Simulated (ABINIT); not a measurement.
TiS, 2 atoms in the cell. It takes space group Pm-3m (No. 221, cubic). Conventional cell: a = 3.248 Å, b = 3.248 Å, c = 3.248 Å, α = 90.00°, β = 90.00°, γ = 90.00°. Ti (site symmetry m-3m) has 8 S at 2.81 Å as nearest neighbours. S (site symmetry m-3m) has 8 Ti at 2.81 Å as nearest neighbours. The cell comes from a database or a generator and needn't be the stable form of this composition.

* Program: ABINIT 10.8.3 (patched build)
* Task: relaxation of cell and atoms
* Functional: PBEsol
* Potentials or basis: PseudoDojo NC SR PBEsol v0.4.1 standard
* Cutoff: 1143 eV
* k mesh: 6 × 6 × 6
* Occupations: fermi-dirac, width 0.05 eV
* Spin: no spin polarisation
* Cell freedom (optcell): 2
* Optimiser (ionmov): 2
* Cutoff smearing ecutsm (Ha): 0.5
* Force stop (Ha/bohr): 2e-05

Potentials or basis: PseudoDojo NC SR PBEsol v0.4.1 standard.

Launch:

```sh
$ abinit run.abi > log 2>&1
```

Hardware: 1 thread of Arm Neoverse V2, on a shared host.

Question: Estimate the wall time of this run.

Answer: Wall time 2.4 min on 1 thread of Arm Neoverse V2 (shared host), peak memory 0.09 GiB. Counts: scf iterations 74, mpi ranks 1, k points 20, bands 13, plane waves 3812, ion steps 6.
